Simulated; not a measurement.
Two states of KMnF$_{3}$

```
CELL_PARAMETERS angstrom
4.17037 -0.01470 0.00198
-0.01470 4.17273 -0.00664
0.00198 -0.00664 4.17877
ATOMIC_POSITIONS crystal
Mn 0.06475 0.94227 0.96367
K 0.49739 0.46660 0.56501
F 0.50710 0.96676 0.92122
F 0.94704 0.47288 0.02126
F 0.06809 0.03933 0.50819
```

Method: r2SCAN, with U_eff = 5.52 eV on Mn d (atomic projectors); PAW, plane waves to 500 eV, 4×4×4 Γ-centred mesh, fermi-dirac occupations (width 0.1 eV), atoms fixed.

State A: no moments (no spin polarisation). State B: Mn1 up (collinear spin).

**Question.** Compare the two self-consistent states.

**Answer.** State B is lower by 1143.3 meV an atom at zero smearing; in free energy at this smearing B lies -1131.5 meV an atom from A.

```csv
state,free energy (meV/atom),largest moment in a small sphere (μB),net moment (μB/cell),gap on mesh (eV),pressure (GPa),largest force (eV/Å)
A,1131.5,0.00,0.00,metal,-0.3,3.08
B,0.0,3.97,5.00,3.37,8.6,4.11
```

Origin: a cell with some sites substituted, so it need not be a known compound. Caveats: atoms or cell far from equilibrium; odd electron count without spin polarisation, so a magnetic state may lie lower; the Fermi level lies in a narrow band between gaps, which spin or distortion may split; the k mesh is coarse if the cell is a metal.

Cost: of two timed runs behind this (inputs of 5 atoms), the shorter took 18 s of wall time and the longer 23 s, on one thread (processor not recorded). The program was a development build.
